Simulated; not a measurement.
Free-standing sheet of HfSeS (a trial structure of the 1T type), relaxed with PBE+D3(BJ):

```yaml
crystal:
  lattice:
    - [3.67547, 0.00000, 0.00000]
    - [-1.83773, 3.18305, 0.00000]
    - [0.00000, 0.00000, 32.00000]
  periodic: [true, true, false]
  atoms:
    - { symbol: Hf, position: [0.00000, 0.00000, 0.50243] }
    - { symbol: S, position: [0.33333, 0.66667, 0.54622] }
    - { symbol: Se, position: [0.66667, 0.33333, 0.45135] }
```

These are results of an electronic-structure code, DFT PBE+D3(BJ), scalar-relativistic, plane waves, PAW, not measurements. Settings: cutoff 420 eV, Γ-centred mesh 9×9×1 on the computed 3-atom cell, Gaussian smearing of 0.02 eV; no spin polarisation. The sheet is isolated along c (Coulomb cut-off).

```yaml
Band_gap_on_the_sampled_k_points: 0.73 eV
Least_direct_gap: 1.60 eV
Ionisation_potential_from_the_Kohn-Sham_band_edge: 5.71 eV
Electron_affinity_from_the_Kohn-Sham_band_edge: 4.98 eV
```

Task: What does r2SCAN give at the same atoms (9×9×1 mesh, 500 eV)?

Result: Band gap on the sampled k points 1.05 eV; least direct gap 1.91 eV; ionisation potential from the Kohn-Sham band edge 6.00 eV (top face), 6.07 eV (bottom face); electron affinity from the Kohn-Sham band edge 4.94 eV (top face), 5.02 eV (bottom face).

Spin-orbit coupling is left out, which matters for the bands of heavy elements.

Wall times with 3 atoms in the input: r2SCAN single point, 75 s; PBE+D3(BJ) single point, 2.1 min. They ran on one thread (processor not recorded). Launch command: `dft run input.yaml --threads 1 --pin off --max-ram 3072MiB --backend cpu --events-out ev --progress --plain --runs-dir out`. This isn't a like-for-like benchmark. The program was a development build.
